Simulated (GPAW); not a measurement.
Crystal: ZnP.

```xyz
2
Lattice="3.4194 0.0000 0.0000 0.0000 3.4194 0.0000 0.0000 0.0000 3.4194" Properties=species:S:1:pos:R:3 pbc="T T T"
Zn    0.0000    0.0000    0.0000
P     1.7097    1.7097    1.7097
```

The cell was built by a generator and needn't be a form met in nature.

Base run:

* Program: GPAW 26.7.0
* Functional: BLYP
* Potentials or basis: PAW data sets generated in the run's folder for this functional
* Cutoff: 600 eV
* Basis: pw
* k mesh: 8 × 8 × 8
* Occupations: fermi-dirac, width 0.05 eV
* Spin: no spin polarisation

Its results: pressure -6.7 GPa.

**Question.** After a change of settings the same cell gave: pressure -15.0 GPa. Which change was it?
A. functional from BLYP to PBE; potentials or basis from PAW data sets generated in the run's folder for this functional to GPAW PAW data sets (gpaw-data 1.2.1)
B. functional from BLYP to PBEsol
C. functional from BLYP to LDA; potentials or basis from PAW data sets generated in the run's folder for this functional to the program's PAW data sets (release 1.2.1) made for this functional
D. functional from BLYP to r2SCAN; potentials or basis from PAW data sets generated in the run's folder for this functional to GPAW PAW data sets (gpaw-data 1.2.1)

**Answer.** B.

PBEsol binds more tightly than BLYP, so the same cell stands under less pressure.

Run times: 7 timed runs behind this (inputs of 2 atoms) needed 25 to 79 s of wall time each (median 26 s), on one thread of Intel Xeon Platinum 8259CL (Skylake/Cascade Lake). For example: PBE band structure, 25 s; LDA band structure, 26 s; PBEsol band structure, 29 s; BLYP band structure, 36 s; r2SCAN band structure, 79 s. Each time covers all that its run computed. The hosts were shared with other jobs, which can slow a run.
